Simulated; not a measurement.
## MgZnTe2: relaxed-ion elastic tensor

These are results of an electronic-structure code, DFT PBE, scalar-relativistic, plane waves, PAW, not measurements. Cutoff 420 eV, 6×6×4 k-points (Γ-centred), fixed occupations. No spin polarisation.

Relaxed structure:
```xyz
4
Lattice="4.4738 0.0000 0.0000 -2.2369 3.8744 0.0000 0.0000 0.0000 7.3845" Properties=species:S:1:pos:R:3 pbc="T T T"
Mg    2.2369    1.2915    3.7381
Zn    0.0000    2.5829    0.0414
Te    0.0000    2.5829    2.7233
Te    2.2369    1.2915    6.5678
```

The structure comes from a generated guess, relaxed at this level; another structure or a mixture of phases may lie lower. Spin–orbit coupling is left out, which matters for heavy elements.

Task: Give the relaxed-ion elastic constants (GPa, Voigt order xx yy zz yz xz xy, on the Cartesian axes of the cell above).

Result:
C11 = 59.2, C12 = 28.0, C13 = 23.0, C14 = -0.5, C22 = 59.2, C23 = 23.0, C24 = 0.5, C33 = 71.5, C44 = 12.7, C55 = 12.7, C56 = -0.5, C66 = 15.6 GPa; the others vanish.

Task: Is the crystal stable against homogeneous strain?

Result: Yes: the least eigenvalue of the tensor is 12.6 GPa.

Task: And the moduli of a polycrystal (Hill averages)?

Result: B = 37 GPa, G = 16 GPa, E = 41 GPa, ν = 0.32.

Timing: the PBE elastic-constant run behind this (4 atoms in its input) needed 4.4 min (wall time) on one thread of AMD EPYC 9R45 (Zen 5), with a peak memory of 0.59 GiB. Launch command: `dft run input.yaml --threads 1 --pin off --max-ram 2560MiB --backend cpu --events-out ev --progress --plain --runs-dir out`. The host was shared, so the time is rough. The program was a development build.
